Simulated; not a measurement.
## Two states of CoCl2

```
Co Cl
1.0
     5.81438    0.00000    0.00000
     0.00000    5.81438    0.00000
     0.00000    0.00000    3.82209
Co Cl
2 4
Direct
  0.00000 0.00000 0.00000
  0.50000 0.50000 0.50000
  0.30400 0.30400 0.00000
  0.69600 0.69600 0.00000
  0.80400 0.19600 0.50000
  0.19600 0.80400 0.50000
```

Method: PBE; PAW, plane waves to 420 eV, 4×4×6 Γ-centred mesh, gaussian occupations (width 0.0134 eV), atoms fixed.

State A: Co1 up, Co2 up (collinear spin). State B: Co1 up, Co2 down (collinear spin).

Question: Compare the two self-consistent states.

Answer: State B is lower by 16.5 meV an atom at zero smearing.

```
state  free energy (meV/atom)  largest moment in a small sphere (μB)  net moment (μB/cell)  gap on mesh (eV)  pressure (GPa)  largest force (eV/Å)
    A                    16.5                                   2.55                  6.00              0.18            -3.5                  0.09
    B                     0.0                                   2.46                  0.00              0.41            -3.8                  0.12
```

Origin: a known structure type with other elements, at an estimated volume, so it need not be a known compound. Caveats: gaps of Fe, Co and Ni magnets come out low on these datasets.

Of two timed runs behind this (inputs of 6 atoms), the shorter took 37 s of wall time and the longer 49 s, on one thread (processor not recorded). The program was a development build.
